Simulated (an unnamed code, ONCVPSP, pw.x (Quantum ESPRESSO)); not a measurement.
# From atom to crystal: ONCV potential for Au (Z = 79)

ONCVPSP 4.0.1.1 (patched build) input, shortened (lines: element, Z, core and valence counts, functional; n l f; lmax; l rc ep ncon nbas qcut; lloc lpopt rc5 dvloc0; l nproj debl; icmod fcfact rcfact), LDA (Perdew-Wang 92), scalar-relativistic:

```
  Au 79.00   10    4  -001012      upf
    1    0    2.00
    2    0    2.00
    2    1    6.00
    3    0    2.00
    3    1    6.00
    3    2   10.00
    4    0    2.00
    4    1    6.00
    4    2   10.00
    4    3   14.00
    5    0    2.00
    5    1    6.00
    5    2   10.00
    6    0    1.00
    2
    0    1.50    0.00    4    7    8.90
    1    1.65    0.00    4    7    7.90
    2    2.05    0.00    3    7    9.00
    4    5    1.45    0.00
    0    2    0.80
    1    2    2.80
    2    3    2.30
    0    0.00    0.00
```

Atomic tests: cutoffs needed: 28 Ha and 33 Ha (the cutoffs (Ha) at which the residual kinetic energy of the hardest occupied pseudo-wave falls to 1 and 0.1 mHa per electron); ghost test: no bound ghost flagged; no localised positive-energy state flagged; largest excitation error: -11 meV (all-electron minus pseudo) for 5s2 5p6 5d8 6s0, out of 4 test configurations.

Crystal test: sc Au in pw.x 7.5, no spin, 12³ k-points, Fermi–Dirac smearing 0.01 Ry, cutoffs 80/320 Ry. The reference is all-electron LAPW (unnamed code) with the same functional, mesh and smearing; V0 and B0 come from Birch–Murnaghan fits to the pressures at five volumes. Errors are pseudo minus all-electron; Δ is the rms difference of the E(V) curves that follow from these fits, minima aligned, over ±6 % about the mean V0. Mesh and smearing are coarse, so the numbers serve the comparison and aren't converged zero-temperature values; the lattice is a test structure that the element need not adopt.

```
V (Å³/atom)  P all-electron (GPa)  P pseudo (GPa)
     18.032                  8.71            7.84
     18.506                  3.96            3.18
     18.981                 -0.06           -0.77
     19.456                 -3.47           -4.10
     19.930                 -6.35           -6.92
```

All-electron: a0 = 2.667 Å (V0 = 18.97 Å³/atom), B0 = 148.3 GPa.

Pseudopotential: mean pressure error (GPa): -0.71; a0 (Å): 2.663; a0 error (%): -0.16; B0 error (%): +0.6; Δ (meV/atom): 3.0.

Problem. At the middle volume, how do free energy and pressure move when the wave cutoff is lowered (ecutrho kept at four times it)?

Solution.

```json
{"cutoff (Ry)": "36", "shift of F (meV/atom)": "+3101.9", "shift of P (GPa)": "-99.20"}
{"cutoff (Ry)": "48", "shift of F (meV/atom)": "+405.6", "shift of P (GPa)": "-20.07"}
{"cutoff (Ry)": "64", "shift of F (meV/atom)": "+11.8", "shift of P (GPa)": "-1.11"}
```

Input at the middle volume:

```
&control
  calculation='scf', prefix='x', pseudo_dir='./', outdir='./tmp', tstress=.true., disk_io='none'
/
&system
  ibrav=0, nat=1, ntyp=1, ecutwfc=80, ecutrho=320, nbnd=18,
  occupations='smearing', smearing='fd', degauss=0.01
/
&electrons
  conv_thr=1e-09, mixing_beta=0.4, electron_maxstep=70
/
ATOMIC_SPECIES
Au 1.0 Au.UPF
CELL_PARAMETERS angstrom
  2.66751188 0.00000000 0.00000000
  0.00000000 2.66751188 0.00000000
  0.00000000 0.00000000 2.66751188
ATOMIC_POSITIONS crystal
Au 0.0000 0.0000 0.0000
K_POINTS automatic
12 12 12 0 0 0
```

```bash
pw.x < Au.scf.in > Au.scf.out
```

Lines of the output:

```
Message from routine setup:
     using ibrav=0 with symmetry is DISCOURAGED, use correct ibrav instead
     lattice parameter (alat)  =       5.0409  a.u.
     unit-cell volume          =     128.0901 (a.u.)^3
     number of electrons       =        19.00
     number of Kohn-Sham states=           18
     kinetic-energy cutoff     =      80.0000  Ry
     charge density cutoff     =     320.0000  Ry
     scf convergence threshold =      1.0E-09
     Exchange-correlation= SLA  PW   NOGX NOGC
     number of k points=    84  Fermi-Dirac smearing, width (Ry)=  0.0100
     iteration #  1     ecut=    80.00 Ry     beta= 0.40
     total energy              =    -274.39286998 Ry
     estimated scf accuracy    <       0.08473360 Ry
     iteration #  2     ecut=    80.00 Ry     beta= 0.40
     total energy              =    -274.41034851 Ry
     estimated scf accuracy    <       0.00172165 Ry
     iteration #  3     ecut=    80.00 Ry     beta= 0.40
     total energy              =    -274.41029170 Ry
     estimated scf accuracy    <       0.00049988 Ry
     iteration #  4     ecut=    80.00 Ry     beta= 0.40
     total energy              =    -274.41033266 Ry
     estimated scf accuracy    <       0.00001390 Ry
     iteration #  5     ecut=    80.00 Ry     beta= 0.40
     total energy              =    -274.41033599 Ry
     estimated scf accuracy    <       0.00000306 Ry
     iteration #  6     ecut=    80.00 Ry     beta= 0.40
     total energy              =    -274.41033624 Ry
     estimated scf accuracy    <       0.00000002 Ry
     iteration #  7     ecut=    80.00 Ry     beta= 0.40
     total energy              =    -274.41033625 Ry
     estimated scf accuracy    <          1.9E-09 Ry
     iteration #  8     ecut=    80.00 Ry     beta= 0.40
     the Fermi energy is    17.1360 ev
!    total energy              =    -274.41033625 Ry
     estimated scf accuracy    <          1.0E-10 Ry
     smearing contrib. (-TS)   =      -0.00168559 Ry
     The total energy is F=E-TS. E is the sum of the following terms:
     one-electron contribution =    -105.66746720 Ry
     hartree contribution      =      59.64766607 Ry
     xc contribution           =     -25.19673733 Ry
     ewald contribution        =    -203.19211219 Ry
     convergence has been achieved in   8 iterations
          total   stress  (Ry/bohr**3)                   (kbar)     P=       -7.65
     Message from routine punch:
     Nothing written, as per user request (disk_io='none')
```

The run at the middle volume (84 k-points, 8 iterations) took about 44 s on one core of a shared host (Neoverse-N1, 64 threads, 124 GiB, load 63).
